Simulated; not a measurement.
The calculation used DFT PBE, scalar-relativistic, plane waves, PAW. All cells share a 420 eV cutoff and Γ-centred k meshes spaced at most about 0.3 Å⁻¹ (about 0.25 or finer for metals, 2π included). No spin polarisation.

Each guess is relaxed in cell and atoms at zero pressure, on a coarse mesh first where it starts far from rest and then on a converged one. The steps can't lower the symmetry of the start, but it can rise. Energies are static (0 K, no zero-point motion).

Two unrelaxed guesses for Mg₃SeS₂:

A.

Space group P-3m1 (No. 164). a = 4.499 Å, b = 4.499 Å, c = 7.272 Å, α = 90.00°, β = 90.00°, γ = 120.00°
```json
{"atom": "Mg", "site": "1b", "symmetry": "-3m.", "x": "0.0000", "y": "0.0000", "z": "0.5000"}
{"atom": "Mg", "site": "2d", "symmetry": "3m.", "x": "0.6667", "y": "0.3333", "z": "0.3555"}
{"atom": "Se", "site": "1a", "symmetry": "-3m.", "x": "0.0000", "y": "0.0000", "z": "0.0000"}
{"atom": "S", "site": "2d", "symmetry": "3m.", "x": "0.3333", "y": "0.6667", "z": "0.2582"}
```

B.

Space group P6/mmm (No. 191). a = 5.691 Å, b = 5.691 Å, c = 5.132 Å, α = 90.00°, β = 90.00°, γ = 120.00°
| atom | site | symmetry | x | y | z |
| --- | --- | --- | --- | --- | --- |
| Mg | 2c | -6m2 | 0.3333 | 0.6667 | 0.0000 |
| Mg | 1b | 6/mmm | 0.0000 | 0.0000 | 0.5000 |
| Se | 1a | 6/mmm | 0.0000 | 0.0000 | 0.0000 |
| S | 2d | -6m2 | 0.3333 | 0.6667 | 0.5000 |

**Question.** Where do they end, and which end is lower?

**Answer.** A ends lower, by 0.72 eV/atom. A: P-3m1 at 21.2 Å³/atom → P-3m1 at 18.9 Å³/atom; B: P6/mmm at 24.0 Å³/atom → P6/mmm at 20.4 Å³/atom. Counting S or Se atoms around Mg (for each partner element, those within 1.25 times its shortest distance or 1.15 times the sum of covalent radii, where it is the nearest in units of that sum or under 1.3; a plus sign parts groups by distance over the sum of covalent radii; a slash parts the counts of unlike sites), the end of A has Mg 6 and the end of B has Mg 2+3/2+6. End of A. Conventional cell: a = 3.764 Å, c = 9.224 Å. Around Mg on a site of symmetry -3m lie 6 S at 2.64 Å; Se has 6 Mg at 2.71 Å; S has 6 Mg at 2.64 Å; 1 more site not described. End of B. Conventional cell: a = 5.334 Å, c = 4.960 Å. Mg on a site of symmetry -6m2 is surrounded by 2 S at 2.48 Å, 3 Mg at 3.08 Å and 3 Se at 3.08 Å; Se is surrounded by 2 Mg at 2.48 Å and 6 Mg at 3.08 Å; around S lie 2 Mg at 2.48 Å, 3 S at 3.08 Å and 3 Mg at 3.08 Å; 1 more site not described.

Ends held by symmetry can be saddle points.
